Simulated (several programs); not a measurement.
OsFCl (Janus 1T monolayer) from semi-empirical methods to plane-wave DFT

OsFCl as a Janus 1T monolayer, relaxed with r2SCAN in the unnamed code, was computed with several methods. The sheet's in-plane cell has a = 3.475 Å, b = 3.475 Å (γ = 120.0°), and its outermost atoms lie 2.08 Å apart along the normal. Os has 3 F at 2.25 Å and 3 Cl at 2.27 Å; F has 3 Os at 2.25 Å; Cl has 3 Os at 2.27 Å. No spin polarisation and no zero-point or thermal motion; the cell was built from a prototype and may be hypothetical.

```xyz
3
Lattice="3.4753 0.0000 0.0000 -1.7376 3.0097 0.0000 0.0000 0.0000 29.0150" Properties=species:S:1:pos:R:3 pbc="T T F"
Os    0.0000    0.0000    9.0160
F     0.0000    2.0065   10.0340
Cl    1.7376    1.0032    7.9500
```
Two periodic directions, a and b.

Gaps and times are for a single point on this cell. Times are rough, from shared hosts (Arm Neoverse V1), and each method has its own mesh and cell size. PM6 (MOPAC), PM7 (MOPAC), GFN1-xTB (tblite), GFN2-xTB (tblite) treat a cluster of cells at its zone centre, which samples few k points: where these miss a band edge, the gap comes out too large for that reason alone. Gaps from k meshes are read at a limited set of points (mesh, symmetry points, PBE's band edges), so each method's own least gap may be somewhat smaller. xTB and the PM methods were fitted mostly to molecules, and can miss a solid's gap by electronvolts. Minimal bases can be far off for gaps. Times of the plane-wave ladder aren't listed, since it ran on unlike processors and cards. GLLB-SC's gap includes the derivative discontinuity. d marks a direct gap, i an indirect one (no mark: not told apart), a dash a value that wasn't computed or didn't pass its checks.

```tsv
method	kind	gap (eV)	atoms computed	processor time
GFN1-xTB (tblite)	tight binding	1.09	cluster	–
GFN2-xTB (tblite)	tight binding	0.83	cluster	–
light PBE (260 eV and a coarse mesh)	light plane-wave	1.38 i	3	4.5 s
PM7 (MOPAC)	semi-empirical	7.38	cluster	–
PBE/single zeta (GPAW)	small basis	1.27 i	3	–
PM6 (MOPAC)	semi-empirical	4.03	cluster	–
PBE	semilocal	1.38 i	3	–
LDA	semilocal	1.26 i	3	–
r2SCAN	semilocal	1.84 i	3	–
PBE+SOC	semilocal	1.18 i	3	–
PBE0	hybrid	3.78 i	3	–
GLLB-SC (GPAW)	model potential	2.80	3	–
r2SCANh	hybrid	2.74 i	3	–
HSE06+SOC	hybrid	2.62 i	3	–
HSE06	hybrid	3.00 i	3	–
r2SCAN0	hybrid	4.15 i	3	–
```

Against HSE06 (3.00 eV) and with closed or daggered gaps left aside, the nearest gap at the points sampled is that of GLLB-SC (GPAW) (-0.20 eV) and the farthest that of PM7 (MOPAC) (+4.38 eV). HSE06 is only a yardstick of convenience, and nearness to it can be luck.

Only the rows marked +SOC include spin-orbit coupling.
